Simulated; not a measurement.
**4 guesses for In3GaN2 and where they end**

Computed with DFT PBE, scalar-relativistic, plane waves, PAW. Settings: cutoff 420 eV, Γ-centred meshes spaced at most about 0.3 Å⁻¹, and about 0.25 Å⁻¹ or finer for metals (2π included), Gaussian smearing. No spin polarisation in the final relaxations.

Each guess was relaxed in cell and atoms at zero pressure, within the symmetry of its start. These are static total energies at zero pressure. Coordination counts N atoms around Ga and In (those within 1.25 times the shortest such distance or 1.15 times the sum of covalent radii; a plus sign parts nearer from farther groups; the shortest distance is added where it is long for a bond; a slash parts the counts of unlike sites).

| guess | made from | start group | V start (Å³/atom) | end group | V end (Å³/atom) | coordination at the end | gap on mesh (eV) | E over the lowest end (meV/atom) |
| --- | --- | --- | --- | --- | --- | --- | --- | --- |
| 1 | random cell | I4/mmm | 20.3 | ? | ? | ? | ? | ? |
| 2 | Ce2NiGe3 type | P-6m2 | 18.4 | P-6m2 | 27.1 | In 6 from 3.3 Å/6+6 from 4.0 Å, Ga 6+6 from 4.0 Å | 0 | 0 |
| 3 | random cell | P4/mmm | 22.2 | P4/mmm | 45.2 | In 2/4 from 3.6 Å, Ga 2 | 0 | 690 |
| 4 | RbAu3Se2 type | P-3m1 | 21.5 | P6/mmm | 17.9 | In 4, Ga 6 from 3.6 Å | 0 | 323 |

Guess 1 as it starts:

```
In Ga N
1.0
    -3.01940    3.01940    3.33825
     3.01940   -3.01940    3.33825
     3.01940    3.01940   -3.33825
In Ga N
3 1 2
Direct
  0.00000 0.00000 0.00000
  0.50000 0.00000 0.50000
  0.00000 0.50000 0.50000
  0.50000 0.50000 0.00000
  0.75000 0.25000 0.50000
  0.25000 0.75000 0.50000
```

Question: Predict the end of this guess and its energy over the lowest end.

Answer: It ends in space group I4/mmm (No. 139), with a = 6.190 Å, c = 8.062 Å, 25.7 Å³/atom and no gap. It lies 0.75 eV/atom over the lowest end, above guess 3 and so the highest of the set. Counting N atoms around Ga and In, this end has In 2/8 from 3.7 Å, Ga 8 from 3.7 Å and the lowest (guess 2) has In 6 from 3.3 Å/6+6 from 4.0 Å, Ga 6+6 from 4.0 Å. The lowest (guess 2) holds N–N pairs as short as in free N₂ molecules (shortest 1.11 Å); in this end the shortest N–N distance is 4.03 Å.

```xyz
6
Lattice="-3.0951 3.0951 4.0311 3.0951 -3.0951 4.0311 3.0951 3.0951 -4.0311" Properties=species:S:1:pos:R:3 pbc="T T T"
In    0.0000    0.0000    0.0000
In    0.0000    3.0951    0.0000
In    3.0951    0.0000    0.0000
Ga    0.0000    0.0000    4.0311
N     0.0000    3.0951    2.0155
N     3.0951    0.0000    2.0155
```

Energies over the elements count from the elements' standard structures at the same level (N₂ as a molecule), with no fitted energy shifts.

Question: Is the lowest end bound against the elements?

Answer: No: its formation energy is +0.34 eV/atom. The separate elements lie lower, so it is unstable against them.

Cells relaxed within their symmetry can be saddle points. A lower structure may well exist outside this small set. Some structure types and database cells were kept out of the candidates from the start, so a known form may be missing.

Time and hardware: 4 of the runs behind this (PBE cell relaxation; inputs of 6 atoms) needed 71 s to 6.4 min of wall time each, on one thread of Arm Neoverse V1. Launch command: `dft run input.yaml --threads 1 --pin off --max-ram 2560MiB --backend cpu --events-out ev --progress --plain --runs-dir out`. The hosts were shared, and the program was a development build.
